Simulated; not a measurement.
## H2S: reading a single point

```
CELL_PARAMETERS angstrom
0.00000 2.89830 2.89830
2.89830 0.00000 2.89830
2.89830 2.89830 0.00000
ATOMIC_POSITIONS crystal
H 0.25000 0.25000 0.25000
H 0.75000 0.75000 0.75000
S 0.00000 0.00000 0.00000
```

The numbers come from plane-wave PAW DFT: PBE, no spin polarisation, 420 eV, 8×8×8 Γ-centred k points, cold occupations (width 0.0129 eV). Nothing was relaxed.

Task: What is the formation energy?

Result: 1.51 eV an atom against the elements' usual phases (free molecules for gases, crystals otherwise, with no correction for O₂ or N₂), so at this geometry it isn't bound against them. Relaxing would lower it.

Task: Metal or insulator?

Result: It is a metal, with about 1.3 states/eV a cell as the mean within 0.25 eV of the Fermi level, mostly S p (94 %).

Task: Give the Bader charges.

Result: Bader charges in e: H +0.15, S -0.30. In the mean H gives up most and S takes most.

Task: Describe some of the short contacts.

Result: H–S at 2.51 Å: least valence density 0.14 e/Å³ and ELF 0.37 there. H–H at 2.90 Å: least valence density 0.05 e/Å³ and ELF 0.06 there. These are pseudo-fields; inside the PAW spheres they differ from the all-electron ones.

Task: Is the cell too large or too small?

Result: The pressure is -15.2 GPa (compression positive), so with the atoms held at these fractions the cell would first shrink.

Origin: a known structure type with other elements, at an estimated volume, so it need not be a known compound. Caveats: many states at the Fermi level without spin polarisation, so a magnetic state may lie lower; atoms or cell far from equilibrium.

Run time: the run behind this (3 atoms in its input) took 8.8 s (wall time) on one thread (processor not recorded). The program was a development build.
